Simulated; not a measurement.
Method: DFT PBE, scalar-relativistic, plane waves, PAW. All cells share a 420 eV cutoff and Γ-centred k meshes spaced at most about 0.3 Å⁻¹ (about 0.25 or finer for metals, 2π included). Spin is collinear.

All energies are static (0 K, no zero-point motion).

Two forms of MnCoC₄N₄ were relaxed alike.

1. (opposed, unequal moments (Mn +3.6, Co -2.2 μB) on the magnetic atoms; signs in the order of the file + − 0 0 0 0 0 0 0 0)

```
CELL_PARAMETERS angstrom
5.93859 0.00000 0.00000
0.00000 5.93859 0.00000
0.00000 0.00000 5.93859
ATOMIC_POSITIONS crystal
Mn 0.00000 0.00000 0.00000
Co 0.50000 0.50000 0.50000
C 0.20046 0.20046 0.20046
C 0.20046 0.79954 0.79954
C 0.79954 0.20046 0.79954
C 0.79954 0.79954 0.20046
N 0.31427 0.31427 0.31427
N 0.31427 0.68573 0.68573
N 0.68573 0.31427 0.68573
N 0.68573 0.68573 0.31427
```

2. (parallel moments up to 2.7 μB)

```
CELL_PARAMETERS angstrom
6.94465 0.00000 0.00000
0.00000 6.94465 0.00000
0.00000 0.00000 3.41569
ATOMIC_POSITIONS crystal
Mn 0.50000 0.50000 0.00000
Co 0.00000 0.00000 0.00000
C 0.18688 0.81312 0.00000
C 0.81312 0.18688 0.00000
C 0.18688 0.18688 0.00000
C 0.81312 0.81312 0.00000
N 0.30651 0.69349 0.00000
N 0.69349 0.30651 0.00000
N 0.30651 0.30651 0.00000
N 0.69349 0.69349 0.00000
```

Question: Which would you expect to be lower, and how large is the difference?

Answer: Cell 2 is lower, by 133 meV/atom. Cell 1 has space group P-43m (No. 215), 20.9 Å³/atom and a gap of 1.22 eV on its mesh; cell 2 has space group P4/mmm (No. 123), 16.5 Å³/atom and no gap. The shortest distance is 1.17 Å (C–N) in cell 1 and 1.17 Å (C–N) in cell 2. Their magnetic states differ too, which can make part of the margin. The denser one is the lower, and pressure would at first widen the difference. Even the lower one lies +0.28 eV/atom against the reference forms of the elements (uncorrected), so neither is stable at this level. In cell 1, around Mn lie 4 C at 2.06 Å; Co has 4 N at 1.91 Å; around C lie 1 N at 1.17 Å and 1 Mn at 2.06 Å; N has 1 C at 1.17 Å and 1 Co at 1.91 Å. In cell 2, Mn is surrounded by 4 N at 1.90 Å; Co has 4 C at 1.84 Å; C has 1 N at 1.17 Å and 1 Co at 1.84 Å; N has 1 C at 1.17 Å and 1 Mn at 1.90 Å. Both come from invented guesses.

Kohn–Sham gaps at this level usually fall short of measured ones. In such compounds of Co and Mn a zero gap at this level may well be an artefact, since no Hubbard U is applied. Another magnetic order may lie lower. Cells relaxed within their symmetry can be saddle points.
